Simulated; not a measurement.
YP in the WC-type structure

Level of theory: DFT, PBE, scalar-relativistic, no spin polarisation; plane waves to 420 eV with PAW datasets, 10×10×10 k-mesh, Gaussian smearing of 0.05 eV. The datasets are the program's generated set soft_2.

```cif
data_structure
_symmetry_space_group_name_H-M 'P 1'
_symmetry_Int_Tables_number 1
_cell_length_a 3.9083
_cell_length_b 3.9083
_cell_length_c 3.5612
_cell_angle_alpha 90.000
_cell_angle_beta 90.000
_cell_angle_gamma 120.000
_cell_volume 47.11
loop_
_atom_site_label
_atom_site_type_symbol
_atom_site_fract_x
_atom_site_fract_y
_atom_site_fract_z
_atom_site_occupancy
Y1 Y 0.00000 0.00000 0.00000 1
P1 P 0.66667 0.33333 0.50000 1
```

This is a trial structure; measured cells of the compound in the Crystallography Open Database are in space group Fm-3m (rock salt).

Task: Which orbitals carry the states at the Fermi level, and how many states are there?

Result: Within 0.1 eV of it: Y 4d 76 %, P 3p 21 % (shares among the projected shells). The density of states at the Fermi level is about 0.075 states/eV per cell, averaged over 0.3 eV.

Density of states (tetrahedra, averaged over 0.3 eV; states/eV per cell of 2 atoms; energy in eV from the Fermi level; projections on Löwdin-orthogonalised atomic orbitals, summed over sites):

```
    E  total  Y 4d  P 3p  Y 5s  P 3s  Y 4p
-4.60   0.02  0.00  0.01  0.00  0.00  0.00
-4.30   0.11  0.02  0.06  0.02  0.00  0.00
-4.00   0.30  0.06  0.18  0.04  0.01  0.00
-3.70   0.98  0.21  0.61  0.12  0.02  0.01
-3.40   2.34  0.62  1.43  0.20  0.03  0.03
-3.10   1.91  0.57  1.15  0.12  0.03  0.02
-2.80   1.02  0.29  0.63  0.05  0.03  0.01
-2.50   1.34  0.33  0.90  0.05  0.03  0.02
-2.20   1.40  0.34  0.94  0.05  0.03  0.02
-1.90   1.41  0.37  0.94  0.05  0.02  0.02
-1.60   2.47  0.66  1.68  0.05  0.01  0.03
-1.30   2.70  0.73  1.86  0.03  0.02  0.03
-1.00   2.51  0.74  1.71  0.01  0.01  0.02
-0.70   1.19  0.38  0.78  0.01  0.00  0.01
-0.40   0.24  0.09  0.14  0.00  0.00  0.00
-0.10   0.07  0.04  0.03  0.00  0.00  0.00
 0.20   0.31  0.25  0.04  0.01  0.00  0.00
 0.50   0.68  0.54  0.11  0.01  0.00  0.00
 0.80   1.86  1.49  0.15  0.12  0.01  0.01
 1.10   2.76  2.20  0.20  0.13  0.02  0.01
 1.40   0.88  0.76  0.04  0.01  0.00  0.00
 1.70   0.28  0.25  0.01  0.00  0.00  0.00
 2.00   0.31  0.30  0.00  0.00  0.00  0.00
 2.30   0.45  0.42  0.01  0.01  0.00  0.00
 2.60   0.99  0.85  0.05  0.02  0.01  0.00
 2.90   1.46  1.20  0.12  0.02  0.03  0.00
 3.20   1.77  1.39  0.17  0.04  0.05  0.00
 3.50   3.12  2.18  0.36  0.11  0.20  0.00
 3.80   2.60  1.79  0.27  0.10  0.19  0.00
 4.10   2.18  1.48  0.19  0.11  0.18  0.00
```

Formal charges Y³⁺, P³⁻ balance and leave closed shells on every ion, yet the run finds no gap: the anions' valence bands overlap the cations' empty bands by 0.2 eV on the mesh. Semilocal functionals make gaps too small, by up to about 1 eV in such compounds, so the real crystal may have a narrow gap or be a semimetal.

Run time: the PBE single point behind this (2 atoms in its input) took 16 s on 2 threads of Arm Neoverse V2, with a peak memory of 0.38 GiB. The command was `dft run input.yaml --threads 2 --pin off --max-ram 2662MiB --backend cpu --events-out ev --progress --plain --runs-dir out`. The host was shared, and the program was a development build.
